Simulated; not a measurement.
# Coordination and 49Ti quadrupole coupling in Ti5Si3

Cell: a structure deposited in the COD, its atoms then relaxed with PBE in this cell.

Space group P6_3/mcm (No. 193); a = 7.4650, c = 5.1620 Å, γ = 120.00°.

```csv
site,Wyckoff,site symmetry,x,y,z
Ti1,4d,3.2,0.3333,0.6667,0.0000
Ti5,6g,m2m,0.2507,0.0000,0.2500
Si,6g,m2m,0.6083,0.0000,0.2500
```

One atom of each set is listed.

The numbers come from a DFT calculation (r2SCAN, plane waves and PAW, scalar-relativistic, 500 eV cutoff, Γ-centred 6×6×7 k-points, Fermi–Dirac smearing 0.05 eV).

Q(49Ti) = 247.0 mb.

**Question.** Order the Ti environments from the weakest to the strongest quadrupole coupling.
A. Ti1: 8 Ti at 2.58–3.13 Å, 6 Si at 2.64 Å
B. Ti5: 5 Si at 2.57–2.79 Å, 10 Ti at 3.13–3.24 Å

**Answer.** A (6.38 MHz, η = 0.00), B (22.5 MHz, η = 0.17).

An axis of threefold or higher order runs through Ti1, so V_zz lies along it and η is zero.

The run finds no gap above 0.1 eV (a metal, or nearly one), so the gradients can move by 10 % or more with the k-mesh.

The run behind this (16 atoms in its input) needed 10 s on 4 threads of AMD EPYC 9R45 (Zen 5), with a peak memory of 1.9 GiB. Command: `dft run input.yaml --threads 4 --pin off --max-ram 8192MiB --backend cpu --events-out ev --progress --plain --runs-dir out`. The host was shared, so the time is rough. The program was a development build.
